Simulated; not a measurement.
YSb, LaSb, LuSb: one prototype (rocksalt), with Y, La, Lu on the same site. Each was relaxed with r2SCAN in a PAW code, and the gaps are read on those cells (d direct, i indirect). Spin-unpolarised throughout; all numbers are computed.

| compound | a (Å) | gap, PBE (eV) | gap, r2SCAN (eV) |
| --- | --- | --- | --- |
| YSb | 6.210 | none (overlap 1.12) | none (overlap 0.84) |
| LaSb | 6.563 | none (overlap 0.36) | none (overlap 0.15) |

Task: Fill in the row for LuSb.

Result:

| compound | a (Å) | gap, PBE (eV) | gap, r2SCAN (eV) |
| --- | --- | --- | --- |
| LuSb | 6.079 | none (overlap 1.29) | none (overlap 1.02) |

Lu has 6 Sb at 3.04 Å; Sb has 6 Lu at 3.04 Å.

Spin-orbit coupling is left out, which matters wherever the heavy atoms make up the band edges.

Overlapping bands make a metal at that level, for which these meshes are coarse; small forces, stresses and energy differences are uncertain.

Run times: 12 timed runs behind this (inputs of 2 atoms) took 0.87 to 13 s of wall time each (median 3.2 s), on 2 threads of Intel Xeon 6975P-C (Granite Rapids), where recorded. Some hosts were shared with other jobs. The program was a development build.
